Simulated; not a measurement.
Computed with an electronic-structure code, DFT PBE, scalar-relativistic, plane waves, PAW. Cutoff 420 eV, Γ-centred meshes of about 0.25 Å⁻¹ or finer for metals and 0.3 Å⁻¹ for insulators (2π included), Gaussian smearing. No spin polarisation.

Temperature and zero-point effects are left out.

Two relaxed structures of Y2Hf2F:

1.

```cif
data_structure
_symmetry_space_group_name_H-M 'P-4m2'
_symmetry_Int_Tables_number 115
_cell_length_a 3.7926
_cell_length_b 3.7926
_cell_length_c 8.2502
_cell_angle_alpha 90.000
_cell_angle_beta 90.000
_cell_angle_gamma 90.000
_cell_volume 118.67
loop_
_atom_site_label
_atom_site_type_symbol
_atom_site_symmetry_multiplicity
_atom_site_Wyckoff_symbol
_atom_site_fract_x
_atom_site_fract_y
_atom_site_fract_z
_atom_site_occupancy
Y1 Y 2 g 0.00000 0.50000 0.67588 1
Hf1 Hf 2 g 0.00000 0.50000 0.07280 1
F1 F 1 c 0.50000 0.50000 0.50000 1
```

2.

```cif
data_structure
_symmetry_space_group_name_H-M 'P-3m1'
_symmetry_Int_Tables_number 164
_cell_length_a 3.4129
_cell_length_b 3.4129
_cell_length_c 11.0399
_cell_angle_alpha 90.000
_cell_angle_beta 90.000
_cell_angle_gamma 120.000
_cell_volume 111.36
loop_
_atom_site_label
_atom_site_type_symbol
_atom_site_symmetry_multiplicity
_atom_site_Wyckoff_symbol
_atom_site_fract_x
_atom_site_fract_y
_atom_site_fract_z
_atom_site_occupancy
Y1 Y 2 d 0.33333 0.66667 0.15800 1
Hf1 Hf 2 d 0.66667 0.33333 0.38961 1
F1 F 1 a 0.00000 0.00000 0.00000 1
```

Problem. Which is lower in energy, and by how much?

Solution. Cell 1 is lower, by 11 meV/atom. Cell 1 has space group P-4m2 (No. 115), 23.7 Å³/atom and no gap on its mesh; cell 2 has space group P-3m1 (No. 164), 22.3 Å³/atom and no gap. Counting Hf or Y atoms around F (for each partner element, those within 1.25 times its shortest distance or 1.15 times the sum of covalent radii, where it is the nearest in units of that sum or under 1.3), cell 1 has F 4 and cell 2 has F 6. The lower one is the more open, so pressure narrows the difference. Both come from trial cells of a structure search, whose lowest cell (Amm2, 25.9 Å³/atom) lies 14 meV/atom below the lower of the two.

For metals, differences of a few meV/atom aren't resolved. Spin–orbit coupling, which can matter for Hf, is left out. A magnetic state wasn't ruled out in cells without spin, among them P-4m2, P-3m1. Cells relaxed within their symmetry can be saddle points. Some candidate types were left out of the draw beforehand, so a known form may be missing.

Timing: 3 of the runs behind this (PBE cell relaxation; inputs of 5 atoms) took 76 s to 6.7 min of wall time each, on one thread of Intel Xeon Platinum 8259CL (Skylake/Cascade Lake). Launch command: `dft run input.yaml --threads 1 --pin off --max-ram 2560MiB --backend cpu --events-out ev --progress --plain --runs-dir out`. The hosts were shared with other jobs. The program was a development build.
